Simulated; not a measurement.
Computed with DFT PBE, scalar-relativistic, plane waves, PAW. Cutoff 420 eV, Γ-centred meshes of about 0.25 Å⁻¹ or finer for metals and 0.3 Å⁻¹ for insulators (2π included), Gaussian smearing. No spin polarisation.

All energies are static (0 K, no zero-point motion).

Two relaxed structures of TeAu2S3:

A.

```xyz
6
Lattice="6.1512 0.0000 0.0000 0.0000 3.6009 0.0000 -2.9070 0.0000 6.6699" Properties=species:S:1:pos:R:3 pbc="T T T"
Te    0.9635    1.8004    5.8305
S     2.1779    1.8004    0.7218
S     3.4471    0.0000    4.3030
S    -0.1830    0.0000    2.4246
Au   -1.4522    1.8004    3.3477
Au    0.0816    0.0000    0.0474
```

B.

```xyz
6
Lattice="-1.9292 2.7729 5.6213 1.9292 -2.7729 5.6213 1.9292 2.7729 -5.6213" Properties=species:S:1:pos:R:3 pbc="T T T"
Te    0.0000    2.7729    0.0000
S     0.0000    0.0000    0.0000
S     0.0000    0.0000    7.6072
S     0.0000    0.0000    3.6354
Au    1.9292    0.0000    1.8539
Au    0.0000    2.7729    3.7674
```

Question: Which is lower in energy, and by how much?

Answer: A is lower, by 121 meV/atom. A has space group Pm (No. 6), 24.6 Å³/atom and no gap on its mesh; B has space group Immm (No. 71), 20.0 Å³/atom and no gap. Counting S atoms around Au and Te (those within 1.25 times the shortest such distance or 1.15 times the sum of covalent radii; a plus sign parts nearer from farther groups; a slash parts the counts of unlike sites), A has Te 1, Au 2+2/4 and B has Te 6, Au 6. The lower one is the more open, so pressure narrows the difference. Even the lower one lies +0.07 eV/atom against the reference forms of the elements (uncorrected), so neither is stable at this level. In A, Te is surrounded by 1 S at 2.30 Å; S on its first site is surrounded by 1 Te at 2.30 Å; Au on its first site has 4 S at 2.39 Å; 3 more sites not described. In B, around Te lie 6 S at 2.77 Å; S on a site of symmetry mmm has 4 Au at 2.68 Å and 2 Te at 2.77 Å; around Au lie 6 S at 2.63–2.78 Å; 1 more site not described. Both come from trial cells of a structure search.

These runs have no spin–orbit coupling, which can matter for Au and Te. Trial moments fell under 0.15 μB along the way in Pm and Immm; another start might hold them. A has imaginary phonons (to 56i cm⁻¹ on its k mesh, which matters in a metal), so it may be a saddle point. Other cells relaxed within their symmetry can be saddle points.

Wall time of the runs, where recorded: PBE single point (4 runs, 6 atoms), 56 to 93 s each on one thread; PBE cell relaxation (2 runs, 6 atoms), 6.3 to 10 min each on one thread; PBE phonon run, 22 min on 3 threads. They ran on Arm Neoverse V1. Launch command of the longest: `dft run input.yaml --threads 3 --pin off --max-ram 7680MiB --backend cpu --events-out ev --progress --plain --runs-dir out`. Each time covers all that its run computed. The hosts were shared, so the times are rough. The program was a development build.
